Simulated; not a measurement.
**P, fcc: geometry optimisation**

These are results of an electronic-structure code, DFT, BLYP, plane waves (420 eV) with PAW, scalar-relativistic, not measurements. (PAW data from PBE, frozen cores regenerated.)

k-point mesh 14×14×14, Fermi-Dirac smearing 0.1 eV, no spin polarisation. Cell and atoms relax.

Starting structure:

```yaml
crystal:
  lattice:
    - [0.0, 1.9670729634, 1.9670729634]
    - [1.9670729634, 0.0, 1.9670729634]
    - [1.9670729634, 1.9670729634, 0.0]
  atoms:
    - { symbol: P, position: [0.0, 0.0, 0.0] }
hamiltonian:
  xc: blyp
  pseudopotentials:
    kind: paw
    paw:
      P: "pseudopotentials/P.paw"
basis:
  ecutwfc: 420
  fft_grid_basis: typed
kpoints:
  mp_grid: { grid: [14, 14, 14], shift: [0, 0, 0] }
magnetization:
  spin_polarized: false
scf:
  occupations: { method: fermi_dirac, width: 0.1 }
relax:
  max_steps: 60
  f_tol: 0.01
  cell: {}
```

**Question.** What cell does the relaxation end in?

**Answer.** Fm-3m with a = 4.063 Å; 16.77 Å³ per atom against 15.22 at the start (10.2 %).

**Question.** How much energy does the relaxation gain?

**Answer.** 35.1 meV per atom.

Path of the relaxation (the plane waves are chosen anew near the end, which can shift the energy a little):

```json
{"step": "0", "E − E(final) (meV/atom)": "35.11", "V (Å³/atom)": "15.223", "P (GPa)": "7.81", "max force (eV/Å)": "0.000"}
{"step": "1", "E − E(final) (meV/atom)": "1.76", "V (Å³/atom)": "16.472", "P (GPa)": "1.20", "max force (eV/Å)": "0.000"}
{"step": "2", "E − E(final) (meV/atom)": "0.81", "V (Å³/atom)": "16.720", "P (GPa)": "0.13", "max force (eV/Å)": "0.000"}
{"step": "3", "E − E(final) (meV/atom)": "0.80", "V (Å³/atom)": "16.751", "P (GPa)": "0.00", "max force (eV/Å)": "0.000"}
{"step": "4", "E − E(final) (meV/atom)": "0.01", "V (Å³/atom)": "16.751", "P (GPa)": "0.09", "max force (eV/Å)": "0.000"}
{"step": "5", "E − E(final) (meV/atom)": "0.01", "V (Å³/atom)": "16.773", "P (GPa)": "0.00", "max force (eV/Å)": "0.000"}
{"step": "6", "E − E(final) (meV/atom)": "0.00", "V (Å³/atom)": "16.773", "P (GPa)": "0.00", "max force (eV/Å)": "0.000"}
```

Time and hardware: the BLYP relaxation behind this took 3 s of wall time on 2 threads of Intel Xeon Platinum 8488C (Sapphire Rapids). The host was shared with other jobs. The program was a development build.
